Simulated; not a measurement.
input.yaml

```yaml
crystal:
  lattice:
    - [3.3081326753, 0.0, 0.0]
    - [-1.6540663377, 2.8649269359, 0.0]
    - [0.0, 0.0, 5.4980372579]
  atoms:
    - { symbol: Sn, position: [0.3333333333, 0.6666666667, 0.25] }
    - { symbol: Sn, position: [0.6666666667, 0.3333333333, 0.75] }
hamiltonian:
  xc: revpbe
  pseudopotentials:
    kind: paw
    paw:
      Sn: "pseudopotentials/Sn.paw"
basis:
  ecutwfc: 420
  fft_grid_basis: typed
kpoints:
  mp_grid: { grid: [12, 12, 7], shift: [0, 0, 0] }
magnetization:
  spin_polarized: false
scf:
  occupations: { method: fermi_dirac, width: 0.1 }
  lower_state_search: "off"
output:
  stress: true
```

and its output:

```
Engine: dft, x86_64-unknown-linux-gnu
Pseudopotentials: kind: paw
Pseudopotential: Sn, paw, valence charge 14, recommended cutoff 420 eV (normal) 
Functional definition: revPBE
  parameter kappa = 1.245
  parameter beta = 0.06672455060314922
  exchange = pbe_x(kappa = kappa, mu = beta*pi^2/3)
  correlation = pbe_c(beta = beta)
Crystal: 2 atoms, lattice volume = 52.108 Å³
Basis set: ecut = 420 eV, 1039 PW (Γ)
Bands: 18, of which v1, the nominal top of the filled ones, is band 14 counted from 1 (13 counted from 0)
Symmetry: 24 space group operations
Space group: P63/mmc (ITA 194), of the structure as read, at distance tolerance 3.7e-5 Å
k-points: 76 of 1008
Non-local potential: Sn, projectors of the file, l = 0: 2, l = 1: 2, l = 2: 2, l = 3: 2
PAW form: soft (Blöchl's): semilocal exchange-correlation on the pseudo side does not see the compensation charge
PAW frozen core: Sn, regenerated for the run's functional, and the local potential with it (the file was generated under x = pbe(κ = 0.804, μ = 0.2195149727645171), c = pbe(β = 0.06672455060314922))
PAW one-centre angular grid: Sn, 590 points (default); XC on 64 Gauss nodes
Initial density: superposition of atomic densities (neutral atoms: chi_scale 0, normalization atom), corrected by the library's trained network
Initial wavefunctions: pseudopotential atomic-orbital guess
Functional: x = revpbe(κ = 1.245, μ = 0.2195149727645171), c = pbe(β = 0.06672455060314922)
SCF iter   1: F=—  HF=-12060.420283 eV  |F-HF|=—  |Δ(HF+E_count)|=         —  Δρ=2.63e-3  dr2=1.74e-3  ethr=1.77e-3  ⟨swp⟩=5.4  Hψ=6633  notcnv=0
SCF iter   2: F=—  HF=-12060.419071 eV  |F-HF|=—  |Δ(HF+E_count)|=   1.21e-3  Δρ=9.25e-4  dr2=2.73e-4  ethr=6.21e-6  ⟨swp⟩=2.0  Hψ=2936  notcnv=0
SCF iter   3: F=—  HF=-12060.419143 eV  |F-HF|=—  |Δ(HF+E_count)|=   7.21e-5  Δρ=5.17e-4  dr2=9.18e-5  ethr=9.74e-7  ⟨swp⟩=1.0  Hψ=1359  notcnv=0
SCF iter   4: F=—  HF=-12060.419173 eV  |F-HF|=—  |Δ(HF+E_count)|=   3.02e-5  Δρ=5.49e-5  dr2=1.77e-6  ethr=3.28e-7  ⟨swp⟩=2.0  Hψ=1661  notcnv=0
iter 5 did not close the SCF: its close was put off for the readings that it lacked (scf_convergence_deferred on its scf_iter line)
SCF iter   5: F=-12060.419173 eV  HF=-12060.419173 eV  |F-HF|=3.84e-8  |Δ(HF+E_count)|=   2.26e-7  Δρ=1.31e-5  dr2=7.97e-8  ethr=6.31e-9  ⟨swp⟩=2.2  Hψ=1892  notcnv=0
SCF iter   6: F=-12060.419173 eV  HF=-12060.419173 eV  |F-HF|=1.05e-9  |Δ(HF+E_count)|=   3.88e-9  Δρ=2.99e-6  dr2=4.90e-9  ethr=2.85e-10  ⟨swp⟩=3.0  Hψ=5447  notcnv=0
SCF 1 converged in 6 iterations: F = -12060.419173 eV  dr2 = 4.90e-9
SCF converged after 6 iterations
Free energy (F): -12060.419173 eV
Harris-Foulkes:  -12060.419173 eV  (|F-HF|=1.05e-9)
Internal energy: -12060.375604 eV  (E = F + TS)
E sigma→0 (E₀):  -12060.397389 eV
Entropy (-TS):   -0.043569 eV (-21.784 meV/atom)
Fermi energy:    11.602957 eV
--- Per-component energies (eV) ---
  E_band       = -143.262676
  E_kinetic    = 372.578334
  E_local      = -1586.198861  (includes V_loc(G=0)·N_el)
  E_nonlocal   = -66.206690
  E_hartree    = 1017.539661
  E_xc         = -767.048670
  E_vxc        = -192.232692  (∫ρ·V_xc dr)
  E_paw        = -8281.560139  (= ΣΔE_a)
  E_vpaw       = -706.282420  (= ΣTr[D̂ρ^β])
  E_aug_tail   = -0.000001  (compensation charges beyond the density's cutoff)
  E_ewald      = -2749.517274
  E_core_change = 0.038035  (= ΣΔE_core)
  E_smearing   = -0.043569  (= −TS)
  E_closure    = -0.000000  (closes the sum)
  Σ components = -12060.419173   (vs F -12060.419173, Δ=0.00e0)
--- Stress (GPa, compression-positive) ---
        5.075794      -0.000000      -0.000000
       -0.000000       5.075794      -0.000000
       -0.000000      -0.000000       3.364078
  P = ⅓ Tr σ = 4.5052 GPa (45.052 kbar)
```

Timing: the revPBE equation of state behind this (2 atoms in its input) took 0.89 s (wall time) on 2 threads of Intel Xeon 6975P-C (Granite Rapids). The host was shared, and the program was a development build.
